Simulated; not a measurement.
A plane-wave DFT run (scalar-relativistic PAW potentials unless the input names others): input and command.

```yaml
crystal:
  lattice:
    - [5.1145399185, 0.0, 0.0]
    - [-2.5572699592, 4.4293214981, 0.0]
    - [0.0, 0.0, 7.1537649385]
  atoms:
    - { symbol: In, position: [0.0, 0.0, 0.0] }
    - { symbol: In, position: [0.0, 0.0, 0.5] }
    - { symbol: S, position: [0.4003490139, 0.0, 0.25] }
    - { symbol: S, position: [0.4003490139, 0.4003490139, 0.75] }
    - { symbol: S, position: [0.0, 0.4003490139, 0.25] }
    - { symbol: S, position: [0.5996509861, 0.0, 0.75] }
    - { symbol: S, position: [0.5996509861, 0.5996509861, 0.25] }
    - { symbol: S, position: [0.0, 0.5996509861, 0.75] }
basis:
  ecutwfc: 420
kpoints:
  mp_grid: { grid: [10, 10, 5] }
hamiltonian:
  xc: pbe
scf:
  occupations: { method: gaussian, width: 0.1 }
output:
  forces: true
  eigenvalues: true
  stress: true
relax:
  adjacent_minimum: "off"
  f_tol: 0.01
  max_steps: 80
  cell: { stress_tol: 0.05 }
```

```bash
dft run input.yaml --threads 1 --pin off --max-ram 2560MiB --backend cpu --events-out ev --progress --plain --runs-dir out
```

Abridged log:
```
The last accepted step is kept in <dir> (removed where the run ends without a failure and the disk answers)
Pseudopotentials: kind: paw
Pseudopotential: In, paw, valence charge 13, recommended cutoff 420 eV (normal)
Pseudopotential: S, paw, valence charge 6, recommended cutoff 420 eV (normal)
Functional definition: PBE
Crystal: 8 atoms, lattice volume = 162.061 Å³
Basis set: ecut = 420 eV, 3149 PW (Γ), exchange–correlation on 72×72×96 points (8 copies of the dense FFT grid, shifted against one another)
Bands: 39, of which v1, the nominal top of the filled ones, is band 31 counted from 1 (30 counted from 0)
Symmetry: 24 space group operations
Space group: P63/mcm (ITA 193), of the structure as read, at distance tolerance 5.5e-5 Å
k-points: 42 of 500
Initial density: superposition of atomic densities (neutral atoms: chi_scale 0, normalization atom), corrected by the library's trained network
Initial wavefunctions: pseudopotential atomic-orbital guess
Functional: x = pbe(κ = 0.804, μ = 0.21951497), c = pbe(β = 0.06672455)
SCF iter   1: F=—  HF=-16607.095009 eV  |F-HF|=—  |Δ(HF+E_count)|=         —  Δρ=3.95e-3  dr2=1.67e-2  ethr=1.77e-3  ⟨swp⟩=6.6  Hψ=6991  notcnv=0
SCF iter   2: F=—  HF=-16607.091978 eV  |F-HF|=—  |Δ(HF+E_count)|=   3.03e-3  Δρ=2.29e-3  dr2=5.48e-3  ethr=2.69e-5  ⟨swp⟩=2.2  Hψ=2536  notcnv=0
SCF iter   3: F=—  HF=-16607.092123 eV  |F-HF|=—  |Δ(HF+E_count)|=   1.45e-4  Δρ=3.79e-4  dr2=2.75e-4  ethr=8.84e-6  ⟨swp⟩=2.8  Hψ=2646  notcnv=0
SCF iter   4: F=—  HF=-16607.092085 eV  |F-HF|=—  |Δ(HF+E_count)|=   3.81e-5  Δρ=1.70e-4  dr2=5.37e-5  ethr=4.43e-7  ⟨swp⟩=2.4  Hψ=2455  notcnv=0
SCF iter   5: F=—  HF=-16607.092227 eV  |F-HF|=—  |Δ(HF+E_count)|=   1.42e-4  Δρ=6.07e-5  dr2=3.20e-6  ethr=8.66e-8  ⟨swp⟩=2.0  Hψ=2781  notcnv=0
SCF iter   6: F=-16607.092225 eV  HF=-16607.092225 eV  |F-HF|=7.22e-9  |Δ(HF+E_count)|=   1.29e-6  Δρ=7.06e-6  dr2=5.62e-8  ethr=1.61e-10  ⟨swp⟩=8.1  Hψ=7687  notcnv=0
SCF 1 converged in 6 iterations: F = -16607.092225 eV  dr2 = 5.62e-8
relax step   1: F+E_penalty+E_count = -16607.09222536 eV  Δ(F+E_penalty+E_count) = +0.000e0 eV  max|allowed force component| = 8.843e-2 eV/Å  Δτ_max = 0.0000 Å  P = -0.364 GPa  Ω = 162.061 Å³  (6 SCF iters, dr2 threshold 1.00e-7 eV, accepted)
Crystal: 8 atoms, lattice volume = 160.074 Å³
Basis set: ecut = 420 eV, 3137 PW (Γ), exchange–correlation on 72×72×96 points (8 copies of the dense FFT grid, shifted against one another)
Initial density: handed on by an earlier stage of this run
Initial wavefunctions: those handed on with the density
SCF iter   1: F=—  HF=-16607.096416 eV  |F-HF|=—  |Δ(HF+E_count)|=         —  Δρ=1.38e-3  dr2=2.09e-3  ethr=3.34e-6  ⟨swp⟩=1.6  Hψ=9238  notcnv=0
SCF iter   2: F=—  HF=-16607.096137 eV  |F-HF|=—  |Δ(HF+E_count)|=   2.79e-4  Δρ=8.03e-4  dr2=7.65e-4  ethr=3.34e-6  ⟨swp⟩=1.0  Hψ=1638  notcnv=0
   ...
SCF iter   1: F=—  HF=-16607.099186 eV  |F-HF|=—  |Δ(HF+E_count)|=         —  Δρ=1.24e-5  dr2=4.47e-8  ethr=1.85e-7  ⟨swp⟩=3.1  Hψ=11417  notcnv=0
SCF iter   2: F=—  HF=-16607.099365 eV  |F-HF|=—  |Δ(HF+E_count)|=   1.79e-4  Δρ=5.88e-6  dr2=9.47e-9  ethr=7.20e-11  ⟨swp⟩=2.5  Hψ=3109  notcnv=0
SCF iter   3: F=—  HF=-16607.099365 eV  |F-HF|=—  |Δ(HF+E_count)|=   1.16e-8  Δρ=1.42e-6  dr2=1.17e-9  ethr=1.53e-11  ⟨swp⟩=2.1  Hψ=2433  notcnv=0
SCF iter   4: F=-16607.099365 eV  HF=-16607.099365 eV  |F-HF|=7.28e-12  |Δ(HF+E_count)|=  4.73e-10  Δρ=1.01e-7  dr2=1.29e-11  ethr=1.88e-12  ⟨swp⟩=2.1  Hψ=2797  notcnv=0
SCF iter   5: F=-16607.099365 eV  HF=-16607.099365 eV  |F-HF|=3.64e-12  |Δ(HF+E_count)|=  7.28e-12  Δρ=4.31e-8  dr2=2.05e-12  ethr=1.00e-12  ⟨swp⟩=1.0  Hψ=1638  notcnv=0
SCF iter   6: F=-16607.099365 eV  HF=-16607.099365 eV  |F-HF|=0.00e0  |Δ(HF+E_count)|=    0.00e0  Δρ=6.11e-9  dr2=6.58e-14  ethr=1.00e-12  ⟨swp⟩=1.0  Hψ=1638  notcnv=0
SCF iter   7: F=-16607.099365 eV  HF=-16607.099365 eV  |F-HF|=7.28e-12  |Δ(HF+E_count)|=    0.00e0  Δρ=1.25e-9  dr2=3.04e-15  ethr=1.00e-12  ⟨swp⟩=1.0  Hψ=1638  notcnv=0
SCF iter   8: F=-16607.099365 eV  HF=-16607.099365 eV  |F-HF|=3.64e-12  |Δ(HF+E_count)|=  3.64e-12  Δρ=3.77e-10  dr2=4.88e-16  ethr=1.00e-12  ⟨swp⟩=1.3  Hψ=3470  notcnv=0
SCF 6 converged in 8 iterations: F = -16607.099365 eV  dr2 = 4.88e-16
SCF converged after 8 iterations
Free energy (F): -16607.099365 eV
Harris-Foulkes:  -16607.099365 eV  (|F-HF|=3.64e-12)
Internal energy: -16607.079378 eV  (E = F + TS)
E sigma→0 (E₀):  -16607.089372 eV
Entropy (-TS):   -0.019987 eV (-2.498 meV/atom)
Fermi energy:    8.066200 eV
--- Forces (eV/Å), atoms counted from 1 ---
  atom   1  In     0.00000000     0.00000000     0.00000000
  atom   2  In     0.00000000     0.00000000     0.00000000
  atom   3  S     -0.00006184     0.00000000     0.00000000
  atom   4  S     -0.00003092    -0.00005356     0.00000000
  atom   5  S      0.00003092    -0.00005356     0.00000000
  atom   6  S      0.00006184     0.00000000     0.00000000
  atom   7  S      0.00003092     0.00005356     0.00000000
  atom   8  S     -0.00003092     0.00005356     0.00000000
--- Stress (GPa, compression-positive) ---
        0.000357       0.000000       0.000000
        0.000000       0.000357       0.000000
        0.000000       0.000000      -0.000437
  P = ⅓ Tr σ = 0.0001 GPa (0.001 kbar)
--- Relaxed structure (5 steps of the walk, 5 accepted, 1 SCFs on fresh bases) ---
  F+E_penalty+E_count = -16607.09936522 eV   max|allowed force component| = 6.184e-5 eV/Å   (the final SCF, on the basis selected at the relaxed cell)
  cell:  # Å, volume = 160.5284 Å³
    - [5.10003868, 0.0, 0.0]
    - [-2.55001934, 4.41676306, 0.0]
    - [0.0, 0.0, 7.12646959]
  atoms:
    - { symbol: In, position: [0.0, 0.0, 0.0] }
    - { symbol: In, position: [0.0, 0.0, 0.5] }
    - { symbol: S, position: [0.40425770, 0.0, 0.25] }
    - { symbol: S, position: [0.40425770, 0.40425770, 0.74999999] }
    - { symbol: S, position: [0.0, 0.40425770, 0.25] }
    - { symbol: S, position: [0.59574229, 0.0, 0.74999999] }
    - { symbol: S, position: [0.59574229, 0.59574229, 0.25] }
    - { symbol: S, position: [0.0, 0.59574229, 0.74999999] }
```

Apart from outputs and empty bands, the input differs from a reference run on usual settings in kpoints.mp_grid.grid: [12, 12, 6] → [10, 10, 5]. The reference, at the same start, ended its own course with a relaxed volume of 20.07 Å³/atom, pressure 0.00 GPa, largest force 0.000 eV/Å, no gap on the mesh. This run converged in 38 SCF iterations over all its steps (reference: 30) with an energy at zero smearing 2.08 meV/atom above the reference's, a relaxed volume of 20.07 Å³/atom, pressure 0.00 GPa, largest force 0.000 eV/Å, no gap on the mesh. Its k mesh is looser than usual, and the result moved.

The run took 59 s on 1 thread of INTEL(R) XEON(R) PLATINUM 8581C CPU @ 2.10GHz (Emerald Rapids) (shared host), peak memory 0.58 GiB.